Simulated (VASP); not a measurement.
# InH3 in VASP: notebook

The runs below take InH3 through single point, with PBE.

Everything below comes from runs of VASP 6.6.1. Logs are shortened: lines on timing, memory, paths and dates and some standing lists are left out, and cuts for length are marked.

## 1. The structure

The cell holds a sheet with vacuum, 4 atoms: a = 4.044 Å, b = 4.044 Å, c = 23.800 Å, α = 90.00°, β = 90.00°, γ = 120.00°.

The cell was built by a generator and needn't be a form met in nature.

## 2. Single point, PBE

The input, INCAR:

```
  ALGO = Fast
  DIPOL = 0.5 0.5 0.294
  EDIFF = 1E-6
  ENCUT = 520
  GGA = PE
  IDIPOL = 3
  ISIF = 2
  ISMEAR = 0
  LASPH = T
  LCHARG = F
  LDIPOL = T
  LREAL = F
  LWAVE = F
  NBANDS = 16
  NELM = 100
  PREC = Accurate
  SIGMA = 0.1
```

The input, KPOINTS:

```
k-points
0
Gamma
  12 12 1
```

The input, POSCAR:

```
InH3
1.0
    4.0441739560      0.0000002274      0.0000000000
   -2.0220871749      3.5023572695      0.0000000000
    0.0000000000      0.0000000000     23.8000000000
In H
1 3
Direct
    0.0000000000      0.0000000000      0.2941176471
    0.5000000000      0.0000000000      0.2941176471
    0.0000000000      0.5000000000      0.2941176471
    0.5000000000      0.5000000000      0.2941176471
```

Potentials or basis: VASP PAW PBE potentials, release 64 (In_d, H).

Launch:

```
cat potpaw_PBE.64/In_d/POTCAR potpaw_PBE.64/H/POTCAR > POTCAR
mpirun -np 1 vasp_std > vasp.out
```

OUTCAR:

```text
EDIFF = 1E-6
   ENCUT = 520
   GGA = PE
   ISIF = 2
   ISMEAR = 0
   LASPH = T
   LREAL = F
   NELM = 100
   PREC = Accurate

 ion  position               nearest neighbor table
   1  0.000  0.000  0.294-   3 2.02   3 2.02   2 2.02   2 2.02   4 2.02   4 2.02
   2  0.500  0.000  0.294-   1 2.02   1 2.02
   3  0.000  0.500  0.294-   1 2.02   1 2.02
   4  0.500  0.500  0.294-   1 2.02   1 2.02

  LATTYP: Found a hexagonal cell.
 ALAT       =     4.0441739560
 C/A-ratio  =     5.8850089682

  Lattice vectors:

 A1 = (   4.0441739560,   0.0000002274,   0.0000000000)
 A2 = (  -2.0220871749,   3.5023572695,   0.0000000000)
 A3 = (   0.0000000000,   0.0000000000,  23.8000000000)

Analysis of symmetry for initial positions (statically):
=====================================================================
 Subroutine PRICEL returns:
 Original cell was already a primitive cell.

 Routine SETGRP: Setting up the symmetry group for a
 hexagonal supercell.

 Subroutine GETGRP returns: Found 24 space group operations
 (whereof 12 operations were pure point group operations)
 out of a pool of 24 trial point group operations.

The static configuration has the point symmetry C_6v.
 The point group associated with its full space group is D_6h.

Analysis of symmetry for dynamics (positions and initial velocities):
=====================================================================
 Subroutine PRICEL returns:
 Original cell was already a primitive cell.

 Routine SETGRP: Setting up the symmetry group for a
 hexagonal supercell.

 Subroutine GETGRP returns: Found 24 space group operations
 (whereof 12 operations were pure point group operations)
 out of a pool of 24 trial point group operations.

The dynamic configuration has the point symmetry C_6v.
 The point group associated with its full space group is D_6h.

 Subroutine INISYM returns: Found 24 space group operations
 (whereof 12 operations are pure point group operations),
 and found     1 'primitive' translations

----------------------------------------------------------------------------------------

                                     Primitive cell

  volume of cell :     337.1066

  direct lattice vectors                    reciprocal lattice vectors
     4.044173956  0.000000227  0.000000000     0.247269276  0.142761002  0.000000000
    -2.022087175  3.502357270  0.000000000    -0.000000016  0.285521976  0.000000000
     0.000000000  0.000000000 23.800000000     0.000000000  0.000000000  0.042016807

  length of vectors
     4.044173956  4.044173956 23.800000000     0.285521976  0.285521976  0.042016807

  position of ions in fractional coordinates (direct lattice)
     0.000000000  0.000000000  0.294117647
     0.500000000  0.000000000  0.294117647
     0.000000000  0.500000000  0.294117647
     0.500000000  0.500000000  0.294117647

  ion indices of the primitive-cell ions
   primitive index   ion index
                 1           1
                 2           2
                 3           3
                 4           4

----------------------------------------------------------------------------------------

 KPOINTS: k-points

Automatic generation of k-mesh.
 Grid dimensions read from file:
 generate k-points for:   12   12    1

 Generating k-lattice:

  Cartesian coordinates                     Fractional coordinates (reciprocal lattice)
     0.020605773  0.011896750  0.000000000     0.083333333  0.000000000  0.000000000
    -0.000000001  0.023793498  0.000000000     0.000000000  0.083333333  0.000000000
     0.000000000  0.000000000  0.042016807     0.000000000  0.000000000  1.000000000

  Length of vectors
     0.023793498  0.023793498  0.042016807

  Shift w.r.t. Gamma in fractional coordinates (k-lattice)
     0.000000000  0.000000000  0.000000000

 Subroutine IBZKPT returns following result:
 ===========================================

 Found     19 irreducible k-points:

 Following reciprocal coordinates:
            Coordinates               Weight
  0.000000  0.000000  0.000000      1.000000
  0.083333  0.000000  0.000000      6.000000
  0.166667 -0.000000  0.000000      6.000000
  0.250000  0.000000  0.000000      6.000000
  0.333333 -0.000000  0.000000      6.000000
  0.416667  0.000000  0.000000      6.000000
[... 11 lines left out ...]
  0.333333  0.250000  0.000000     12.000000
  0.333333  0.333333  0.000000      2.000000
   k-points           NKPTS =     19   k-points in BZ     NKDIM =     19   number of bands    NBANDS=     16
   number of dos      NEDOS =    301   number of ions     NIONS =      4
   total plane-waves  NPLWV = 162000
   dimension x,y,z NGX =    30 NGY =   30 NGZ =  180
   dimension x,y,z NGXF=    60 NGYF=   60 NGZF=  360
   ions per type =               1   3
   NGX,Y,Z   is equivalent  to a cutoff of  12.33, 12.33, 12.57 a.u.
   NGXF,Y,Z  is equivalent  to a cutoff of  24.66, 24.66, 25.15 a.u.
 SYSTEM =  unknown system
   PREC   = accura    normal or accurate (medium, high low for compatibility)
   ISTART =      0    job   : 0-new  1-cont  2-samecut
   ICHARG =      2    charge: 1-file 2-atom 10-const
   ISPIN  =      1    spin polarized calculation?
   LNONCOLLINEAR =      F non collinear calculations
   LSORBIT =      F    spin-orbit coupling
   LASPH  =      T    aspherical Exc in radial PAW
   ENCUT  =  520.0 eV  38.22 Ry    6.18 a.u.   7.52  7.52 44.25*2*pi/ulx,y,z
   NELM   =    100;   NELMIN=  2; NELMDL= -5     # of ELM steps
   EDIFF  = 0.1E-05   stopping-criterion for ELM
   LREAL  =      F    real-space projection
   EDIFFG = 0.1E-04   stopping-criterion for IOM
   NSW    =      0    number of steps for IOM
   IBRION =     -1    ionic relax: 0-MD 1-quasi-New 2-CG
   NFREE  =      0    steps in history (QN), initial steepest desc. (CG)
   ISIF   =      2    stress and relaxation
   ISYM   =      2    0-nonsym 1-usesym 2-fastsym
   POTIM  = 0.5000    time-step for ionic-motion
   TEBEG  =    0.0;   TEEND  =   0.0 temperature during run
   PSTRESS=    0.0 pullay stress
   NELECT =      16.0000    total number of electrons
   NUPDOWN=      -1.0000    fix difference up-down
   EMIN   =  10.00;   EMAX   =-10.00  energy-range for DOS
   EFERMI =   0.00;   METHOD = LEGACY
   ISMEAR =     0;   SIGMA  =   0.10  broadening in eV -4-tet -1-fermi 0-gaus
   EFERMI_NEDOS =   21; number of points for ismear=-14 and -15
   IALGO  =     68    algorithm
   IMIX   =      4    mixing-type and parameters
     AMIX     =   0.40;   BMIX     =  1.00
     AMIX_MAG =   1.60;   BMIX_MAG =  1.00
  volume/ion in A,a.u.               =      84.28       568.73
  Fermi-wavevector in a.u.,A,eV,Ry     =   0.592733  1.120103  4.780167  0.351332
  Thomas-Fermi vector in A             =   1.641661
   LORBIT       =      0    0 simple, 1 ext, 2 COOP (PROOUT), +10 PAW based schemes
   GGA     = PE    functional components
   LHFCALC =     F    Hartree Fock is set to
   AEXX    =    0.0000 exact exchange contribution
   IVDW    =     0    specifies the selected vdW correction
   LEPSILON=     F    determine dielectric tensor
   LRPA    =     F    only Hartree local field effects (RPA)
 non-spin polarized calculation
 RMM-DIIS sequential band-by-band and
 Gauss-broadening in eV      SIGMA  =   0.10
  energy-cutoff  :      520.00
  volume of cell :      337.11
 maximum number of plane-waves:      9131
   NGX = 15   NGY = 15   NGZ = 89

 dipolmoment           0.000000      0.000000     -0.000006 electrons x Angstroem

 number of electron      16.0000001 magnetization

 dipolmoment           0.000000      0.000000      0.000006 electrons x Angstroem

 Free energy of the ion-electron system (eV)
  ---------------------------------------------------
  ext. energy  EPLUGINS =         0.00000000
  ---------------------------------------------------
  free energy    TOTEN  =        -9.46137297 eV

  energy without entropy =       -9.45633926  energy(sigma->0) =       -9.45885611

 E-fermi :  -2.3451     XC(G=0):  -1.7656

 val. band max:       -2.4074609232   @ k =   0.1667  -0.0000   0.0000
 cond. band min:      -2.3312040043   @ k =   0.1667  -0.0000   0.0000
 fundamental gap:      0.0762569189
 Fermi energy:        -2.3451432137

 k-point     1 :       0.0000    0.0000    0.0000
  band No.  band energies     occupation
      1     -17.3640      2.00000
      2     -17.0957      2.00000
      3     -17.0957      2.00000
      4     -17.0445      2.00000
      5     -17.0445      2.00000
      6     -11.4433      2.00000
[... 8 lines left out ...]
     15       1.8697      0.00000
     16       1.9013      0.00000

 k-point     2 :       0.0833    0.0000    0.0000
  band No.  band energies     occupation
      1     -17.3562      2.00000
      2     -17.0977      2.00000
      3     -17.0962      2.00000
      4     -17.0441      2.00000
      5     -17.0339      2.00000
      6     -11.3649      2.00000
[... 8 lines left out ...]
     15       2.1275      0.00000
     16       2.2779      0.00000

 k-point     3 :       0.1667   -0.0000    0.0000
  band No.  band energies     occupation
      1     -17.3360      2.00000
      2     -17.1033      2.00000
      3     -17.0975      2.00000
      4     -17.0424      2.00000
      5     -17.0047      2.00000
      6     -11.1269      2.00000
[... 8 lines left out ...]
     15       2.3869      0.00000
     16       3.2136      0.00000
[... 267 lines left out ...]
 k-point    18 :       0.3333    0.2500    0.0000
  band No.  band energies     occupation
      1     -17.2435      2.00000
      2     -17.1206      2.00000
      3     -17.1120      2.00000
      4     -16.9847      2.00000
      5     -16.9251      2.00000
      6      -8.3718      2.00000
[... 8 lines left out ...]
     15       4.1963      0.00000
     16       4.3693      0.00000

 k-point    19 :       0.3333    0.3333    0.0000
  band No.  band energies     occupation
      1     -17.2373      2.00000
      2     -17.1169      2.00000
      3     -17.1169      2.00000
      4     -16.9538      2.00000
      5     -16.9538      2.00000
      6      -7.4841      2.00000
[... 8 lines left out ...]
     15       4.3927      0.00000
     16       4.8761      0.00000

------------------------ aborting loop because EDIFF is reached ----------------------------------------

 vacuum level on the upper side and lower side of the slab       (xc-potential included)        -0.007        -0.007

  FORCE on cell =-STRESS in cart. coord.  units (eV):
  Direction    XX          YY          ZZ          XY          YZ          ZX
  --------------------------------------------------------------------------------------
  -------------------------------------------------------------------------------------
  Total       -0.0328583     -0.0328583     -0.0416463     -0.0000000      0.0000000     -0.0000000
  in kB       -0.1561668     -0.1561668     -0.1979335     -0.0000000      0.0000000     -0.0000000
  external PRESSURE =      -0.1700891 kB  Pullay stress =       0.0000000 kB

 VOLUME and BASIS-vectors are now :
 -----------------------------------------------------------------------------
  energy-cutoff  :      520.00
  volume of cell :      337.11
      direct lattice vectors                 reciprocal lattice vectors
     4.044173956  0.000000227  0.000000000     0.247269276  0.142761002  0.000000000
    -2.022087175  3.502357270  0.000000000    -0.000000016  0.285521976  0.000000000
     0.000000000  0.000000000 23.800000000     0.000000000  0.000000000  0.042016807

 POSITION                                       TOTAL-FORCE (eV/Angst)
 -----------------------------------------------------------------------------------
      0.00000      0.00000      7.00000         0.000000     -0.000000      0.000000
      2.02209      0.00000      7.00000        -0.000000      0.000000     -0.000000
     -1.01104      1.75118      7.00000        -0.000000      0.000000     -0.000000
      1.01104      1.75118      7.00000        -0.000000      0.000000     -0.000000
 -----------------------------------------------------------------------------------
    total drift:                               -0.000000     -0.000000      0.000095

  FREE ENERGIE OF THE ION-ELECTRON SYSTEM (eV)
  ---------------------------------------------------
  free  energy   TOTEN  =        -9.4613729658 eV

  energy  without entropy=       -9.4563392627  energy(sigma->0) =       -9.45885611

 vacuum level on the upper side and lower side of the slab         0.959         0.959
```

Run time: 2.9 min. Hardware: 1 thread of Intel Xeon Platinum 8259CL at 2.50GHz (Skylake/Cascade Lake), shared host; peak memory 0.44 GiB.

What came out:

```yaml
Free_energy: -9.4614 eV
Band_gap_on_the_k_mesh: none (metal or under the smearing width)
```

## 3. Single point, PBE

This run uses another cell than the first one, of 83.70 Å³/atom, 0.993 times its volume.

The input, INCAR:

```
PREC = Accurate
ENCUT = 520
EDIFF = 1E-6
ISMEAR = 0
SIGMA = 0.1
LREAL = False
LASPH = True
NELM = 100
ALGO = Normal
ISIF = 2
LWAVE = False
LCHARG = False
LDIPOL = True
IDIPOL = 3
DIPOL = 0.5 0.5 0.294
GGA = PE
NBANDS = 16
```

The input, KPOINTS:

```
Automatic mesh
0
Gamma
  12 12 1
```

POSCAR, as its differences from that of step 2:

```diff
@@ -2,4 +2,4 @@
 1.0
-    4.0441739560      0.0000002274      0.0000000000
-   -2.0220871749      3.5023572695      0.0000000000
+    4.0303461568      0.0000002266      0.0000000000
+   -2.0151732746      3.4903820446      0.0000000000
     0.0000000000      0.0000000000     23.8000000000
```

Potentials or basis: VASP PAW PBE potentials, release 64 (In_d, H).

Launch:

```
cat potpaw_PBE.64/In_d/POTCAR potpaw_PBE.64/H/POTCAR > POTCAR
mpirun -np 1 vasp_std > vasp.out
```

OUTCAR:

```text
PREC = Accurate
   ENCUT = 520
   EDIFF = 1E-6
   ISMEAR = 0
   LREAL = False
   LASPH = True
   NELM = 100
   ISIF = 2
   GGA = PE

 ion  position               nearest neighbor table
   1  0.000  0.000  0.294-   2 2.02   2 2.02   3 2.02   3 2.02   4 2.02   4 2.02
   2  0.500  0.000  0.294-   1 2.02   1 2.02
   3  0.000  0.500  0.294-   1 2.02   1 2.02
   4  0.500  0.500  0.294-   1 2.02   1 2.02

  LATTYP: Found a hexagonal cell.
 ALAT       =     4.0303461568
 C/A-ratio  =     5.9051999690

[... 560 lines left out ...]
  --------------------------------------------------------------------------------------
  -------------------------------------------------------------------------------------
  Total        0.1427004      0.1427004     -0.0424169      0.0000000     -0.0000000     -0.0000000
  in kB        0.6828786      0.6828786     -0.2029819      0.0000000     -0.0000000     -0.0000000
  external PRESSURE =       0.3875918 kB  Pullay stress =       0.0000000 kB

 VOLUME and BASIS-vectors are now :
 -----------------------------------------------------------------------------
  energy-cutoff  :      520.00
  volume of cell :      334.81
      direct lattice vectors                 reciprocal lattice vectors
     4.030346157  0.000000227  0.000000000     0.248117638  0.143250804  0.000000000
    -2.015173275  3.490382045  0.000000000    -0.000000016  0.286501579  0.000000000
     0.000000000  0.000000000 23.800000000     0.000000000  0.000000000  0.042016807

 POSITION                                       TOTAL-FORCE (eV/Angst)
 -----------------------------------------------------------------------------------
      0.00000      0.00000      7.00000        -0.000000      0.000000      0.000000
      2.01517      0.00000      7.00000         0.000000     -0.000000      0.000000
     -1.00759      1.74519      7.00000         0.000000     -0.000000     -0.000000
      1.00759      1.74519      7.00000         0.000000     -0.000000     -0.000000
 -----------------------------------------------------------------------------------
    total drift:                               -0.000000     -0.000000      0.000061

  FREE ENERGIE OF THE ION-ELECTRON SYSTEM (eV)
  ---------------------------------------------------
  free  energy   TOTEN  =        -9.4607125316 eV

  energy  without entropy=       -9.4559463242  energy(sigma->0) =       -9.45832943

 vacuum level on the upper side and lower side of the slab         0.968         0.968
```

OSZICAR:

```text
N       E                     dE             d eps       ncg     rms          rms(c)
DAV:   1     0.986824096307E+02    0.98682E+02   -0.56393E+03   632   0.682E+02
DAV:   2    -0.237472046607E+01   -0.10106E+03   -0.95270E+02   776   0.191E+02
DAV:   3    -0.106332819998E+02   -0.82586E+01   -0.80982E+01   704   0.681E+01
[... 13 lines left out ...]
DAV:  17    -0.946065223142E+01   -0.12060E-03   -0.73314E-06   632   0.747E-03    0.179E-03
DAV:  18    -0.946069395947E+01   -0.41728E-04   -0.16777E-06   544   0.317E-03    0.105E-03
DAV:  19    -0.946070735600E+01   -0.13397E-04   -0.58107E-07   528   0.272E-03    0.556E-04
DAV:  20    -0.946071188349E+01   -0.45275E-05   -0.24922E-07   504   0.153E-03    0.433E-04
DAV:  21    -0.946071253163E+01   -0.64814E-06   -0.26435E-08   512   0.559E-04
   1 F= -.94607125E+01 E0= -.94583294E+01  d E =-.476621E-02
```

stdout:

```text
POSCAR found type information on POSCAR InH
 POSCAR found :  2 types and       4 ions
 scaLAPACK will be used
 LDA part: xc-table for (Slater+PW92), standard interpolation
 POSCAR, INCAR and KPOINTS ok, starting setup
 FFT: planning ... GRIDC
 FFT: planning ... GRID_SOFT
 FFT: planning ... GRID
 WAVECAR not read
 entering main loop
```

Run time: 2.2 min. Hardware: 1 thread of Intel Xeon Platinum 8259CL at 2.50GHz (Skylake/Cascade Lake), shared host; peak memory 0.46 GiB.

Results:

- Free energy: -9.4607 eV
- Band gap on the k mesh: none (metal or under the smearing width)

## 4. Single point, PBE

This run uses another cell than the first one, of 83.70 Å³/atom, 0.993 times its volume.

The input, INCAR:

```
ALGO = Normal
DIPOL = 0.5 0.5 0.294
EDIFF = 1E-6
ENCUT = 520
GGA = PE
IDIPOL = 3
ISIF = 2
ISMEAR = 0
LASPH = True
LCHARG = False
LDIPOL = True
LREAL = False
LWAVE = False
NBANDS = 16
NELM = 100
PREC = Accurate
SIGMA = 0.1
```

The input, KPOINTS:

```
k-points
0
Gamma
  6 6 1
```

POSCAR is that of step 3.

Launch:

```
cat potpaw_PBE.64/In_d/POTCAR potpaw_PBE.64/H/POTCAR > POTCAR
mpirun -np 1 vasp_std > vasp.out
```

Run time: 59 s. Hardware: 1 thread of Intel Xeon Platinum 8259CL at 2.50GHz (Skylake/Cascade Lake), shared host; peak memory 0.41 GiB.

Results (log left out):

```
Free energy            : -9.4371 eV
Band gap on the k mesh : none (metal or under the smearing width)
```

Levels at points of the mesh, in eV from the Fermi level:
| k point | band 6 | band 7 | band 8 | band 9 | band 10 | band 11 |
| --- | --- | --- | --- | --- | --- | --- |
| (0.00, 0.00, 0.00) | -9.16 | -0.38 | 0.92 | 0.92 | 2.44 | 3.34 |
| (0.50, 0.00, 0.00) | -6.25 | -6.03 | -1.54 | 1.64 | 1.76 | 4.24 |

## 5. Single point, PBE

This run uses another cell than the first one, of 79.92 Å³/atom, 0.948 times its volume.

The input, INCAR:

```
PREC = Accurate
ENCUT = 520
EDIFF = 1E-6
ISMEAR = 0
SIGMA = 0.1
LREAL = F
LASPH = T
NELM = 100
ALGO = Normal
ISIF = 2
LWAVE = F
LCHARG = F
LDIPOL = T
IDIPOL = 3
DIPOL = 0.5 0.5 0.500
GGA = PE
NBANDS = 16
```

The input, KPOINTS:

```
Automatic mesh
0
Gamma
  6 6 1
```

The input, POSCAR:

```
InH3
1.0
    5.1348410000      0.0000000000      0.0000000000
   -2.5674210000      4.4469030000      0.0000000000
    0.0000000000      0.0000000000     14.0000000000
In H
1 3
Direct
    0.0000000000      0.0000000000      0.5000000000
    0.5000000000      0.0000000000      0.5000000000
    0.0000000000      0.5000000000      0.5000000000
    0.5000000000      0.5000000000      0.5000000000
```

Launch:

```
cat potpaw_PBE.64/In_d/POTCAR potpaw_PBE.64/H/POTCAR > POTCAR
mpirun -np 1 vasp_std > vasp.out
```

It took 53 s on 1 thread of Intel Xeon Platinum 8259CL at 2.50GHz (Skylake/Cascade Lake), shared host; peak memory 0.43 GiB.

It converged, with:

```yaml
Free_energy: -7.5862 eV
Band_gap_on_the_k_mesh: none (metal or under the smearing width)
```

Levels at points of the mesh, in eV from the Fermi level:
| k point | band 6 | band 7 | band 8 | band 9 | band 10 | band 11 |
| --- | --- | --- | --- | --- | --- | --- |
| (0.00, 0.00, 0.00) | -5.83 | 0.06 | 0.06 | 0.70 | 1.11 | 2.72 |
| (0.50, 0.00, 0.00) | -4.56 | -3.33 | -0.89 | 0.02 | 1.93 | 4.66 |

## 6. Summary

| cell | k mesh | gap on the mesh (eV) |
| --- | --- | --- |
| P6/mmm, 84.28 Å³/atom | 12 × 12 × 1 | none |
| P6/mmm, 83.7 Å³/atom | 12 × 12 × 1 | none |
| P6/mmm, 83.7 Å³/atom | 6 × 6 × 1 | none |
| P6/mmm, 79.92 Å³/atom | 6 × 6 × 1 | none |

Alike in all rows: task single point; level PBE; potentials or basis VASP PAW PBE potentials, release 64 (In_d, H); no spin polarisation; cutoff (eV) 520; smearing gaussian 0.1 eV.

Every run on the cell as given and a fine mesh finds a metal.

Absolute energies hang on the potentials; compare differences alone.
